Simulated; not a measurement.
The calculation used DFT PBE, scalar-relativistic, plane waves, PAW. Settings: cutoff 420 eV, Γ-centred meshes spaced at most about 0.3 Å⁻¹, and about 0.25 Å⁻¹ or finer for metals (2π included), Gaussian smearing. No spin polarisation.

Temperature and zero-point effects are left out.

Compare these two cells of Si3B5, each relaxed at this level.

1.

```
Si B
1.0
     4.23537    0.00000    0.00000
     0.00000    4.23537    0.00000
     0.00000    0.00000    4.55589
Si B
3 5
Cartesian
  2.1177 0.0000 4.0852
  0.0000 2.1177 4.0852
  0.0000 0.0000 1.2929
  1.2048 1.2048 2.5635
  3.0305 3.0305 2.5635
  3.0305 1.2048 2.5635
  1.2048 3.0305 2.5635
  2.1177 2.1177 1.4384
```

2.

```
Si B
1.0
     4.52607    0.00000    0.00000
     0.00000    4.52607    0.00000
     0.00000    0.00000    4.52607
Si B
3 5
Cartesian
  2.2630 2.2630 0.0000
  2.2630 0.0000 2.2630
  0.0000 2.2630 2.2630
  0.0000 0.0000 0.0000
  0.9885 3.5375 3.5375
  3.5375 0.9885 3.5375
  3.5375 3.5375 0.9885
  0.9885 0.9885 0.9885
```

**Question.** Which form is favoured at zero pressure, and by what margin per atom?

**Answer.** Cell 2 is lower, by 118 meV/atom. Cell 1 has space group P4mm (No. 99), 10.2 Å³/atom and no gap on its mesh; cell 2 has Si and B ordered on diamond sites, space group P-43m (No. 215), 11.6 Å³/atom and no gap. Cell 1 and cell 2 both hold B–B units of three or more atoms. The lower one is the more open, so pressure narrows the difference. Even the lower one lies +0.50 eV/atom against the reference forms of the elements (uncorrected), so neither is stable at this level. In cell 1, around Si on a site of symmetry 2mm lie 4 B at 2.14 Å; around Si on a site of symmetry 4mm lie 4 B at 2.13 Å; B on a site of symmetry m is surrounded by 1 B at 1.71 Å, 2 B at 1.83 Å and 3 Si at 2.13–2.14 Å; 1 more site not described. In cell 2, Si is surrounded by 4 B at 2.06 Å; B on a site of symmetry -43m is surrounded by 4 B at 1.71 Å; around B on a site of symmetry 3m lie 1 B at 1.71 Å and 3 Si at 2.06 Å. Both come from invented guesses. The lowest form computed isn't among them: it has space group C2 (No. 5), 10.9 Å³/atom and lies 210 meV/atom below the best shown.

Cells relaxed within their symmetry can be saddle points. Some candidate types were left out of the draw beforehand, so a known form may be missing.
